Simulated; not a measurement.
Computed with an electronic-structure code, DFT PBE, scalar-relativistic, plane waves, PAW. Several structures of Sn4As were relaxed, and the powder pattern of one of them was computed from 10° to 70° in 2θ (λ = 1.5406 Å; lines under 1 % are left out).

Cu Kα1 powder pattern (kinematic, no thermal factors).
```json
{"2θ (°)": "16.28", "relative intensity": "11"}
{"2θ (°)": "23.10", "relative intensity": "10"}
{"2θ (°)": "28.39", "relative intensity": "100"}
{"2θ (°)": "32.90", "relative intensity": "98"}
{"2θ (°)": "36.92", "relative intensity": "6"}
{"2θ (°)": "40.59", "relative intensity": "4"}
{"2θ (°)": "47.22", "relative intensity": "71"}
{"2θ (°)": "50.27", "relative intensity": "3"}
{"2θ (°)": "53.20", "relative intensity": "2"}
{"2θ (°)": "56.02", "relative intensity": "43"}
{"2θ (°)": "58.75", "relative intensity": "24"}
{"2θ (°)": "61.40", "relative intensity": "1"}
{"2θ (°)": "63.98", "relative intensity": "2"}
{"2θ (°)": "69.00", "relative intensity": "11"}
```

**Question.** Which structure gives it?
A.

```cif
data_structure
_symmetry_space_group_name_H-M 'Pm-3m'
_symmetry_Int_Tables_number 221
_cell_length_a 5.4402
_cell_length_b 5.4402
_cell_length_c 5.4402
_cell_angle_alpha 90.000
_cell_angle_beta 90.000
_cell_angle_gamma 90.000
_cell_volume 161.00
loop_
_atom_site_label
_atom_site_type_symbol
_atom_site_symmetry_multiplicity
_atom_site_Wyckoff_symbol
_atom_site_fract_x
_atom_site_fract_y
_atom_site_fract_z
_atom_site_occupancy
Sn1 Sn 3 d 0.50000 0.00000 0.00000 1
Sn2 Sn 1 b 0.50000 0.50000 0.50000 1
As1 As 1 a 0.00000 0.00000 0.00000 1
```

B.

```cif
data_structure
_symmetry_space_group_name_H-M 'P4/mmm'
_symmetry_Int_Tables_number 123
_cell_length_a 4.4669
_cell_length_b 4.4669
_cell_length_c 7.3119
_cell_angle_alpha 90.000
_cell_angle_beta 90.000
_cell_angle_gamma 90.000
_cell_volume 145.90
loop_
_atom_site_label
_atom_site_type_symbol
_atom_site_symmetry_multiplicity
_atom_site_Wyckoff_symbol
_atom_site_fract_x
_atom_site_fract_y
_atom_site_fract_z
_atom_site_occupancy
Sn1 Sn 4 i 0.00000 0.50000 0.78591 1
As1 As 1 d 0.50000 0.50000 0.50000 1
```

C.

```cif
data_structure
_symmetry_space_group_name_H-M 'F-43m'
_symmetry_Int_Tables_number 216
_cell_length_a 10.6149
_cell_length_b 10.6149
_cell_length_c 10.6149
_cell_angle_alpha 90.000
_cell_angle_beta 90.000
_cell_angle_gamma 90.000
_cell_volume 1196.06
loop_
_atom_site_label
_atom_site_type_symbol
_atom_site_symmetry_multiplicity
_atom_site_Wyckoff_symbol
_atom_site_fract_x
_atom_site_fract_y
_atom_site_fract_z
_atom_site_occupancy
Sn1 Sn 16 e 0.14854 0.35146 0.35146 1
As1 As 4 a 0.00000 0.00000 0.00000 1
```

D.

```cif
data_structure
_symmetry_space_group_name_H-M 'I4mm'
_symmetry_Int_Tables_number 107
_cell_length_a 6.9898
_cell_length_b 6.9898
_cell_length_c 6.1738
_cell_angle_alpha 90.000
_cell_angle_beta 90.000
_cell_angle_gamma 90.000
_cell_volume 301.63
loop_
_atom_site_label
_atom_site_type_symbol
_atom_site_symmetry_multiplicity
_atom_site_Wyckoff_symbol
_atom_site_fract_x
_atom_site_fract_y
_atom_site_fract_z
_atom_site_occupancy
Sn1 Sn 8 c 0.21550 0.78450 0.27872 1
As1 As 2 a 0.00000 0.00000 0.88489 1
```

**Answer.** A. Its strongest line, at 2θ = 28.39°, has d = λ/(2 sin θ) = 3.141 Å and is the (1 1 1) reflection of the conventional Pm-3m cell with a = 5.440 Å. The others have their strongest lines at 37.6° (B); 14.4° (C); 25.5° (D).

The cells needn't be stable.
